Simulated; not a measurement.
## Calculated with an electronic-structure code: RbYS$_{2}$, settings compared

Input:

```yaml
crystal:
  lattice:
    - [2.029088, 3.51448, 0.0]
    - [-2.029088, 3.51448, 0.0]
    - [0.0, -2.342987, 7.624902]
  atoms:
    - { symbol: "Y", position: [0.5, 0.5, 0.5] }
    - { symbol: S, position: [0.2312, 0.2312, 0.6936] }
    - { symbol: S, position: [0.7688, 0.7688, 0.3064] }
    - { symbol: Rb, position: [0.0, 0.0, 0.0] }
  symmetry: { tolerance: 0.0003 }
kpoints:
  mp_grid: { grid: [5, 5, 5], shift: [0, 0, 0] }
magnetization:
  spin_polarized: false
scf:
  occupations: { method: fermi_dirac, width: 0.0279 }
hamiltonian:
  pseudopotentials: { kind: paw }
  xc: pbe
basis:
  ecutwfc: 420
output:
  forces: true
  stress: true
  eigenvalues: true
  write_density: true
  write_potential: true
  elf: true
  volumetric_format: npy
```

Run with:

```bash
dft run input.yaml --threads 1 --pin off --max-ram 2560MiB --backend cpu --events-out ev --progress --plain --runs-dir out
```

Origin of the cell: a known structure type with other elements, at an estimated volume, so it need not be a known compound.

Output of this run (shortened):

```
Warning: crystal.lattice misses the space group found at crystal.symmetry.tolerance 3.0e-4 in a digit that the deck types, which is why this is a warning: making the lattice exact moves one o […]
Pseudopotentials: kind: paw
Pseudopotential: Y, paw, valence charge 11, recommended cutoff 420 eV (normal), Y.paw
Pseudopotential: S, paw, valence charge 6, recommended cutoff 420 eV (normal), S.paw
Pseudopotential: Rb, paw, valence charge 9, recommended cutoff 420 eV (normal), Rb.paw
Functional definition: PBE
  exchange = pbe_x(kappa = kappa, mu = beta*pi^2/3)
  correlation = pbe_c(beta = beta)
Crystal: 4 atoms, lattice volume = 108.749 Å³
Basis set: ecut = 420 eV, 2107 PW (Γ), exchange–correlation on 60×60×108 points (8 copies of the dense FFT grid, shifted against one another)
Bands: 20, of which v1, the nominal top of the filled ones, is band 16 counted from 1 (15 counted from 0)
Symmetry: 12 space group operations
[… 8 lines left out …]
Initial density: superposition of atomic densities (neutral atoms: chi_scale 0, normalization atom), corrected by the library's trained network
Functional: x = pbe(κ = 0.804, μ = 0.219515), c = pbe(β = 0.066725)
SCF iter   1: F=—  HF=-8927.669914 eV  Δρ=6.21e-4  dr2=6.12e-4
SCF iter   2: F=—  HF=-8927.668886 eV  Δρ=2.64e-4  dr2=9.90e-5
SCF iter   3: F=—  HF=-8927.668853 eV  Δρ=9.69e-5  dr2=1.24e-5
SCF iter   4: F=—  HF=-8927.668858 eV  Δρ=4.47e-5  dr2=2.06e-6
SCF iter   5: F=-8927.668860 eV  HF=-8927.668860 eV  Δρ=6.01e-6  dr2=4.45e-8
SCF iter   6: F=-8927.668860 eV  HF=-8927.668860 eV  Δρ=1.48e-6  dr2=3.13e-9
SCF 1 converged in 6 iterations: F = -8927.668860 eV  dr2 = 3.13e-9
SCF converged after 6 iterations
Free energy (F): -8927.668860 eV
Harris-Foulkes:  -8927.668860 eV  (|F-HF|=5.50e-9)
Internal energy: -8927.668860 eV  (E = F + TS)
E sigma→0 (E₀):  -8927.668860 eV
Fermi energy:    6.964485 eV
--- Per-component energies (eV) ---
  E_band       = -197.700493
  E_kinetic    = 713.656380
  E_local      = -1481.647861  (includes V_loc(G=0)·N_el)
  E_nonlocal   = 279.102641
  E_hartree    = 452.972189
  E_xc         = -501.274612
  E_vxc        = -514.917950  (∫ρ·V_xc dr)
  E_paw        = -6643.823614  (= ΣΔE_a)
  E_vpaw       = -99.839274  (= ΣTr[D̂ρ^β])
  E_aug_tail   = 0.000006  (compensation charges beyond the density's cutoff)
  E_ewald      = -1746.653990
  E_smearing   = -0.000000  (= −TS)
  Σ components = -8927.668860   (vs F -8927.668860, Δ=0.00e0)
--- Forces (eV/Å), atoms counted from 1 ---
  atom   1  Y     -0.000000     0.000000     0.000000
  atom   2  S      0.000000     0.000000    -0.025607
  atom   3  S     -0.000000    -0.000000     0.025607
  atom   4  Rb    -0.000000     0.000000     0.000000
  max |Σ_I F_I| component: 4.63e-18 eV/Å
--- Stress (GPa, compression-positive) ---
        0.770353      -0.000000       0.000000
        0.000000       0.770353       0.000000
        0.000000       0.000000       0.745834
  P = ⅓ Tr σ = 0.7622 GPa (7.622 kbar)
```

The same input was run again with these changes:

1. `crystal.symmetry` { tolerance: 0.0003 } → { detect: false }; `basis.ecutrho_ratio` default → 8
2. `basis.xc_grid` default → 2
3. `scf.mixing.preconditioner` default → ldos
4. `scf.eigensolver.kind` default → davidson

| run | end | SCF iterations | P (GPa) | max force component (eV/Å) | moment (μB) | ΔE(σ→0) (meV/atom) |
| --- | --- | --- | --- | --- | --- | --- |
| base | converged | 6 | 0.76 | 0.026 | – | 0 |
| 1 | converged | 6 | 0.76 | 0.026 | – | 0.00 |
| 2 | converged | 6 | 0.76 | 0.026 | – | 0.00 |
| 3 | converged | 7 | 0.76 | 0.026 | – | 0.00 |
| 4 | converged | 6 | 0.76 | 0.026 | – | 0.00 |

Energies are compared only where functional, datasets, charge and starting cell are the same.

Time of the base run: 3.6 s of wall time on 1 CPU thread(s) of a shared host, from the program's own first density.
